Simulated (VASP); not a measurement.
# From one sheet to two: 2H-MoS2 monolayer

Aim: relax 2H-MoS2 monolayer, place its levels against the vacuum, then find how two sheets stack and bind.

Program: VASP 6.6.1. Level of theory: optB86b-vdW, no spin polarisation; plane waves and PAW (Mo, S), in the first sound run; inputs show where later runs differ. Results are calculated unless marked as measured.

### 1. The starting structure

The cell holds 3 atoms: 1 Mo and 2 S. Its edges and angles: a = 3.180 Å, b = 3.180 Å, c = 22.000 Å, α = 90.0°, β = 90.0°, γ = 120.0°. Vacuum lies along c.

### 2. Relaxing the monolayer

The sheet's cell relaxes in its plane with the atoms, while the vacuum is kept.

File INCAR:

```
SYSTEM = MoS2
PREC = Normal
ENCUT = 350
EDIFF = 1E-06
NELM = 120
ISMEAR = 0
SIGMA = 0.03
LREAL = .FALSE.
ALGO = Normal
GGA = MK
AGGAC = 0
LUSE_VDW = .TRUE.
PARAM1 = 0.1234
PARAM2 = 1
LASPH = .TRUE.
NBANDS = 15
LORBIT = 11
LWAVE = .FALSE.
LCHARG = .FALSE.
KPAR = 4
IBRION = 2
NSW = 50
ISIF = 3
EDIFFG = -0.015
POTIM = 0.4
IDIPOL = 3
LDIPOL = .TRUE.
DIPOL = 0.5 0.5 0.5
LATTICE_CONSTRAINTS = .TRUE. .TRUE. .FALSE.
```

File POSCAR:

```
MoS2
1.0
    3.1800000000      0.0000000000      0.0000000000
   -1.5900000000      2.7539607840      0.0000000000
    0.0000000000      0.0000000000     22.0000000000
Mo S
1 2
Direct
    0.3333333333      0.6666666667      0.5000000000
    0.6666666667      0.3333333333      0.4288636364
    0.6666666667      0.3333333333      0.5711363636
```

File KPOINTS:

```
Automatic mesh
0
Gamma
12 12 1
0 0 0
```

PAW data sets: Mo and S (PBE family, release 64).

Run with:

```sh
$ mpirun -np 4 vasp_std
```

What it wrote:

```text
[banner, memory and clock lines left out]
running    4 mpi-ranks, on    1 nodes
 distrk:  each k-point on    1 cores,    4 groups
 distr:  one band on    1 cores,    1 groups

 POSCAR found type information on POSCAR MoS
 POSCAR found :  2 types and       3 ions
|                                                                             |
|               ----> ADVICE to this user running VASP <----                  |
|                                                                             |
|     You have switched on vdW-DFT.                                           |
|     This routine was written and supplied by Jiri Klimes. We recommend      |
|     that you carefully read and cite the following publications:            |
|       J. Klimes, D.R. Bowler, A. Michelides                                 |
|          J. Phys.: Cond Matt. 22 022201 (2010)                              |
|       J. Klimes, D.R. Bowler, A. Michelides                                 |
|          Phys. Rev. B. 83, 195131 (2011)                                    |
|     and references therein.                                                 |
|                                                                             |

|                                                                             |
|               ----> ADVICE to this user running VASP <----                  |
|                                                                             |
|     You enforced a specific xc type in the INCAR file but a different       |
|     [... a line on the potential file left out ...]
|     I HOPE YOU KNOW WHAT YOU ARE DOING!                                     |
|                                                                             |

 LDA part: xc-table for (Slater+PW92), standard interpolation
 POSCAR, INCAR and KPOINTS ok, starting setup
 FFT: planning ... GRIDC
 FFT: planning ... GRID_SOFT
 FFT: planning ... GRID
 WAVECAR not read
 entering main loop
       N       E                     dE             d eps       ncg     rms          rms(c)
DAV:   1     0.113041514290E+03    0.11304E+03   -0.51084E+03   570   0.646E+02
DAV:   2    -0.605842115375E+01   -0.11910E+03   -0.11157E+03   887   0.157E+02
DAV:   3    -0.179028932402E+02   -0.11844E+02   -0.11674E+02   822   0.602E+01
DAV:   4    -0.181337789505E+02   -0.23089E+00   -0.22988E+00   647   0.101E+01
DAV:   5    -0.181403839857E+02   -0.66050E-02   -0.66024E-02   780   0.162E+00    0.246E+01
DAV:   6    -0.169912834287E+02    0.11491E+01   -0.50452E+00   690   0.169E+01    0.879E+00
DAV:   7    -0.168289072618E+02    0.16238E+00   -0.27703E+00   711   0.146E+01    0.726E+00
DAV:   8    -0.165781662057E+02    0.25074E+00   -0.38552E-01   703   0.559E+00    0.145E+00
DAV:   9    -0.165806423320E+02   -0.24761E-02   -0.62542E-02   696   0.172E+00    0.666E-01
DAV:  10    -0.165763464301E+02    0.42959E-02   -0.11071E-02   745   0.891E-01    0.102E-01
DAV:  11    -0.165757182535E+02    0.62818E-03   -0.10941E-03   745   0.286E-01    0.700E-02
DAV:  12    -0.165753967637E+02    0.32149E-03   -0.11423E-04   731   0.755E-02    0.399E-02
DAV:  13    -0.165746151496E+02    0.78161E-03   -0.54142E-04   736   0.130E-01    0.984E-02
DAV:  14    -0.165744358084E+02    0.17934E-03   -0.89709E-05   710   0.762E-02    0.205E-02
DAV:  15    -0.165743675484E+02    0.68260E-04   -0.21786E-05   668   0.310E-02    0.116E-02
DAV:  16    -0.165742974608E+02    0.70088E-04   -0.38801E-05   584   0.365E-02    0.926E-03
DAV:  17    -0.165743298777E+02   -0.32417E-04   -0.10089E-05   625   0.170E-02    0.556E-03
DAV:  18    -0.165743785209E+02   -0.48643E-04   -0.89047E-06   696   0.144E-02    0.614E-03
DAV:  19    -0.165743919834E+02   -0.13463E-04   -0.13671E-06   664   0.792E-03    0.165E-03
DAV:  20    -0.165743982134E+02   -0.62300E-05   -0.42779E-07   533   0.443E-03    0.139E-03
DAV:  21    -0.165744009674E+02   -0.27540E-05   -0.14325E-07   516   0.276E-03    0.254E-04
DAV:  22    -0.165744022756E+02   -0.13082E-05   -0.13977E-07   481   0.322E-03    0.381E-04
DAV:  23    -0.165744025035E+02   -0.22784E-06   -0.28974E-08   586   0.130E-03
   1 F= -.16574403E+02 E0= -.16574403E+02  d E =-.165744E+02
 curvature:   0.00 expect dE= 0.000E+00 dE for cont linesearch  0.000E+00
 trial: gam= 0.00000 g(F)=  0.256E-04 g(S)=  0.664E-02 ort = 0.000E+00 (trialstep = 0.100E+01)
 search vector abs. value=  0.666E-02
 bond charge predicted
       N       E                     dE             d eps       ncg     rms          rms(c)
DAV:   1    -0.165855590224E+02   -0.11157E-01   -0.33086E-01   570   0.360E+00    0.100E+00
DAV:   2    -0.165787073235E+02    0.68517E-02   -0.14059E-02   731   0.836E-01    0.631E-01
DAV:   3    -0.165769585854E+02    0.17487E-02   -0.84783E-03   724   0.723E-01    0.174E-01
DAV:   4    -0.165762783569E+02    0.68023E-03   -0.19210E-03   703   0.368E-01    0.110E-01
DAV:   5    -0.165763075325E+02   -0.29176E-04   -0.23831E-04   689   0.974E-02    0.949E-02
DAV:   6    -0.165762865253E+02    0.21007E-04   -0.38735E-05   724   0.534E-02    0.343E-02
DAV:   7    -0.165762778894E+02    0.86359E-05   -0.23654E-05   759   0.307E-02    0.186E-02
DAV:   8    -0.165762783724E+02   -0.48297E-06   -0.75185E-07   551   0.631E-03
   2 F= -.16576278E+02 E0= -.16576278E+02  d E =-.187587E-02
[...]
3 F= -.16576744E+02 E0= -.16576744E+02  d E =-.234152E-02
[...]
4 F= -.16577315E+02 E0= -.16577315E+02  d E =-.571390E-03
 trial-energy change:   -0.000571  1 .order   -0.000560   -0.000797   -0.000323
 step:   1.4606(harm=  1.5777)  dis= 0.00611  next Energy=   -16.577407 (dE=-0.663E-03)
 bond charge predicted
       N       E                     dE             d eps       ncg     rms          rms(c)
DAV:   1    -0.165774240151E+02   -0.10856E-03   -0.10662E-02   584   0.572E-01    0.853E-02
DAV:   2    -0.165774342501E+02   -0.10235E-04   -0.51892E-04   640   0.150E-01    0.444E-02
DAV:   3    -0.165774304461E+02    0.38040E-05   -0.13094E-05   633   0.255E-02    0.320E-02
DAV:   4    -0.165774267716E+02    0.36745E-05   -0.14471E-05   640   0.200E-02    0.768E-03
DAV:   5    -0.165774267797E+02   -0.80379E-08   -0.82321E-07   544   0.823E-03
   5 F= -.16577427E+02 E0= -.16577427E+02  d E =-.682758E-03
 curvature:  -0.88 expect dE=-0.675E-05 dE for cont linesearch -0.449E-05
 trial: gam=-0.08285 g(F)=  0.683E-05 g(S)=  0.812E-06 ort = 0.707E-04 (trialstep = 0.104E+01)
 search vector abs. value=  0.268E-05
 reached required accuracy - stopping structural energy minimisation
```

It took 67 s on 4 MPI ranks of AMD EPYC 9R45, shared host; peak memory 1.4 GiB.

Lines that name or quote the potential files are left out of all logs, and their timing lines are given in words.

Parts of OUTCAR (step 2):

```text
ion  position               nearest neighbor table
   1  0.333  0.667  0.500-   2 2.41   3 2.41   2 2.41   3 2.41   2 2.41   3 2.41
   2  0.667  0.333  0.429-   1 2.41   1 2.41   1 2.41
   3  0.667  0.333  0.571-   1 2.41   1 2.41   1 2.41

  LATTYP: Found a hexagonal cell.
 ALAT       =     3.1800000000
 C/A-ratio  =     6.9182389937

 Subroutine GETGRP returns: Found 12 space group operations
 (whereof 12 operations were pure point group operations)

The static configuration has the point symmetry D_3h.

 Found     19 irreducible k-points:

   k-points           NKPTS =     19   k-points in BZ     NKDIM =     19   number of bands    NBANDS=     15

   dimension x,y,z NGX =    16 NGY =   16 NGZ =  108
   dimension x,y,z NGXF=    32 NGYF=   32 NGZF=  216

   ENCUT  =  350.0 eV  25.72 Ry    5.07 a.u.   4.85  4.85 33.56*2*pi/ulx,y,z

   NELECT =      18.0000    total number of electrons

 k-points in reciprocal lattice and weights: Automatic mesh
   0.00000000  0.00000000  0.00000000       0.007
   0.08333333  0.00000000  0.00000000       0.042
   0.16666667 -0.00000000  0.00000000       0.042
   0.25000000 -0.00000000  0.00000000       0.042
   0.33333333  0.00000000  0.00000000       0.042
   0.41666667 -0.00000000  0.00000000       0.042
   0.50000000 -0.00000000  0.00000000       0.021
   0.08333333  0.08333333  0.00000000       0.042
   0.16666667  0.08333333  0.00000000       0.083
[...]
0.33333333  0.25000000  0.00000000       0.083
   0.33333333  0.33333333  0.00000000       0.014

 dipolmoment           0.000000      0.000000     -0.000000 electrons x Angstroem

 average (electrostatic) potential at core
       1 -46.2912       2 -94.1524       3 -94.1524

 E-fermi :  -2.8094

 k-point     1 :       0.0000    0.0000    0.0000
  band No.  band energies     occupation
    ...
      5      -5.4902      2.00000
      6      -4.7703      2.00000
      7      -4.3642      2.00000
      8      -4.3642      2.00000
      9      -3.0519      2.00000
     10      -0.0996      0.00000
     11      -0.0996      0.00000
     12       0.0976      0.00000
     13       0.0976      0.00000
     14       2.0192      0.00000
    ...

 k-point     2 :       0.0833    0.0000    0.0000
  band No.  band energies     occupation
    ...
      5      -5.3796      2.00000
      6      -5.2075      2.00000
      7      -4.5303      2.00000
      8      -4.0871      2.00000
      9      -3.0926      2.00000
     10      -0.2451      0.00000
     11      -0.2007      0.00000
     12      -0.0185      0.00000
     13       0.0741      0.00000
     14       2.1918      0.00000
    ...

 k-point     3 :       0.1667   -0.0000    0.0000
  band No.  band energies     occupation
    ...
      5      -5.8436      2.00000
      6      -5.0713      2.00000
      7      -4.9224      2.00000
      8      -4.0170      2.00000
      9      -3.2973      2.00000
     10      -0.6709      0.00000
     11      -0.3231      0.00000
     12      -0.2897      0.00000
     13       0.4684      0.00000
     14       2.6112      0.00000
    ...

Total vdW correction in eV:      3.0603305

  Total        0.0056169      0.0056169     -0.0216356      0.0000000     -0.0000000      0.0000000
  in kB        0.0472350      0.0472350     -0.1819419      0.0000000     -0.0000000      0.0000000
  external PRESSURE =      -0.0291573 kB  Pullay stress =       0.0000000 kB

  energy-cutoff  :      350.00
  volume of cell :      190.52
      direct lattice vectors                 reciprocal lattice vectors
     3.162253347  0.000000000  0.000000000     0.316230197  0.182575590  0.000000000
    -1.581126673  2.738591732  0.000000000    -0.000000000  0.365151179  0.000000000
     0.000000000  0.000000000 22.000000000     0.000000000  0.000000000  0.045454545

 POSITION                                       TOTAL-FORCE (eV/Angst)
 -----------------------------------------------------------------------------------
     -0.00000      1.82573     11.00000         0.000000      0.000000      0.000000
      1.58113      0.91286      9.42840         0.000000     -0.000000     -0.009407
      1.58113      0.91286     12.57160        -0.000000     -0.000000      0.009407
 -----------------------------------------------------------------------------------
    total drift:                               -0.000000      0.000000      0.000000

  FREE ENERGIE OF THE ION-ELECTRON SYSTEM (eV)
  ---------------------------------------------------
  free  energy   TOTEN  =       -16.5774267797 eV

  energy  without entropy=      -16.5774267797  energy(sigma->0) =      -16.57742678

Total vdW correction in eV:      3.0602393

 reached required accuracy - stopping structural energy minimisation

 vacuum level on the upper side and lower side of the slab         2.770         2.770

 total charge
# of ion       s       p       d       tot
------------------------------------------
    1        0.414   0.603   4.419   5.436
    2        1.367   2.332   0.000   3.698
    3        1.367   2.332   0.000   3.698
--------------------------------------------------
tot          3.147   5.266   4.419  12.833

[... 3 further parts left out ...]
```

CONTCAR:

```
MoS2
   1.00000000000000
     3.1622533469651266    0.0000000000000000    0.0000000000000000
    -1.5811266734825633    2.7385917316402293    0.0000000000000000
     0.0000000000000000    0.0000000000000000   22.0000000000000000
  Mo              S
     1     2
Direct
     0.3333333332999970    0.6666666667000030    0.5000000000000000
     0.6666666667000030    0.3333333332999970    0.4285638534973851
     0.6666666667000030    0.3333333332999970    0.5714361465026149
```

This run has no spin polarisation, although Mo can carry a moment. The gap is read on the k-mesh alone, so it is an upper bound where the band edges lie off the mesh. The PAW data sets were made with PBE, which is usual practice but a small mismatch for other functionals. The data set Mo keeps the semicore shell frozen, which is cheaper and a little less accurate. The run keeps the 12 symmetry operations of its start, so it cannot find a distortion of lower symmetry.

Relaxation path:

| step | energy less that of the first step (eV) | largest force (eV/Å) | pressure (GPa) | volume (Å³) |
| --- | --- | --- | --- | --- |
| 1 | 0.0000 | 0.0182 | -0.28 | 192.67 |
| 2 | -0.0019 | 0.1440 | 0.24 | 190.16 |
| 3 | -0.0023 | 0.1055 | 0.09 | 190.92 |
| 4 | -0.0029 | 0.0440 | 0.03 | 190.66 |
| 5 | -0.0030 | 0.0094 | 0.00 | 190.52 |

| cell as run | before | after | change |
| --- | --- | --- | --- |
| a (Å) | 3.180 | 3.162 | -0.6 % |
| b (Å) | 3.180 | 3.162 | -0.6 % |

Final coordinates:

```cif
data_structure
_symmetry_space_group_name_H-M 'P 1'
_symmetry_Int_Tables_number 1
_cell_length_a 3.1623
_cell_length_b 3.1623
_cell_length_c 22.0000
_cell_angle_alpha 90.000
_cell_angle_beta 90.000
_cell_angle_gamma 120.000
_cell_volume 190.52
loop_
_atom_site_label
_atom_site_type_symbol
_atom_site_fract_x
_atom_site_fract_y
_atom_site_fract_z
_atom_site_occupancy
Mo1 Mo 0.33333 0.66667 0.50000 1
S2 S 0.66667 0.33333 0.42856 1
S3 S 0.66667 0.33333 0.57144 1
```

Numbers from this step:

| Property | Result |
| --- | --- |
| electronic cycles | 47 |
| electrons | 18 |
| free energy (TOTEN) | -16.58 eV |
| Fermi energy | -2.809 eV |
| metallic | no |
| dipole moment | 0, 0, 0 e·Å |
| gap on the k-mesh | 1.754 eV |
| least direct gap on the k-mesh | 1.754 eV |

The run ended after 5 ionic steps, 0.003 eV below its first step, once forces and stress met EDIFFG = -0.015.

(Part 1 of 6 ends here.)

[Lines on the potential files, build, host, timing and source positions are cut from VASP's logs without a mark.]

[Logs are printed without paths, hosts, clocks, repeated set-up lines and the standing remarks that a program may print on its own settings, such as how far it seeks lower states.]

[Hosts, paths, dates, database ids (printed as entryN), source tags and the programs' standing remarks are cut or masked in the printed files.]

[Runs that stopped without an error message from VASP are left out.]

[In band tables of VASP the shares of atoms and orbitals are scaled to a sum of 1 inside the atoms' spheres.]
